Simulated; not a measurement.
## TaSe2: from a first guess to the relaxed fluorite type

First guess:

```xyz
3
Lattice="0.0000 2.9574 2.9574 2.9574 0.0000 2.9574 2.9574 2.9574 0.0000" Properties=species:S:1:pos:R:3 pbc="T T T"
Ta    0.0000    0.0000    0.0000
Se    1.4787    1.4787    1.4787
Se    4.4362    4.4362    4.4362
```

The calculation used DFT, PBE, PAW with the program's default frozen-core files, scalar-relativistic.

Cell and atoms relax within the symmetry of the start on a 12×12×12 k mesh with 0.05 eV Fermi–Dirac smearing.

The start is built from a prototype, known or not as a phase of this compound; the cutoff is 420 eV.

Spin polarisation is left out, and whether a magnetic state lies lower isn't shown here.

No spin–orbit coupling, which matters for the heavy atoms here.

What is the pressure of the first guess?

37.1 GPa.

What does it relax to?

a = 6.363 Å, b = 6.363 Å, c = 6.363 Å, α = 90.00°, β = 90.00°, γ = 90.00° (conventional cell), 21.47 Å³ per atom:
```
CELL_PARAMETERS angstrom
0.00000 3.18155 3.18155
3.18155 0.00000 3.18155
3.18155 3.18155 0.00000
ATOMIC_POSITIONS crystal
Ta 0.00000 0.00000 0.00000
Se 0.25000 0.25000 0.25000
Se 0.75000 0.75000 0.75000
```

How much energy does the relaxation release?

407 meV/atom.

Timing: the run behind this (3 atoms in its input) took 21 s of wall time on one thread of Intel Xeon 6975P-C (Granite Rapids). The command was `dft run input.yaml --threads 1 --pin off --max-ram 3072MiB --backend cpu --events-out ev --progress --plain --runs-dir out`. The host was shared, so the time is rough. The program was a development build.
